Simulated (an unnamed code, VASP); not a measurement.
# Two plane-wave programs on Mn

```xyz
1
Lattice="-1.4642 1.4642 1.4642 1.4642 -1.4642 1.4642 1.4642 1.4642 -1.4642" Properties=species:S:1:pos:R:3 pbc="T T T"
Mn    0.0000    0.0000    0.0000
```

Alike in both runs: task single point; functional BLYP; k mesh 18 × 18 × 18; occupations fermi-dirac, width 0.1 eV; no spin polarisation.

```csv
,VASP,unnamed code
version,VASP 6.6.1,unnamed code
potentials or method,"VASP PAW PBE potentials, release 64 (Mn_pv)","plane waves (420 eV) with PAW, scalar-relativistic"
plane-wave cutoff (eV),520,420
valence electrons in the cell,13,15
```

```tsv
	VASP	unnamed code	unnamed code less VASP
pressure (GPa)	-21.4	-21.7	-0.30
```

The two sets of potentials don't hold the same shells in valence.

Caveats: so large a pressure means that the cell lies far from this level's equilibrium, or that cutoff or potentials fall short (VASP); the potentials were made for another functional, which shifts forces and pressure (VASP); the run has no spin polarisation. Spin polarisation is off, so any magnetic state and its effect on volume and gap are missing.

Cost of the runs:

|  | VASP | unnamed code |
| --- | --- | --- |
| wall time | not given | 1.2 s |
| run on | 1 core | 2 threads |
| processor | Intel Xeon Platinum 8375C (Ice Lake) | Arm Neoverse V1 |
| launch command | `mpirun -np 1 vasp_std > vasp.out` | not recorded |

Each time is that of a single run on a shared host, so it is rough. A run may also have computed things that aren't shown. The unnamed code was a development build.
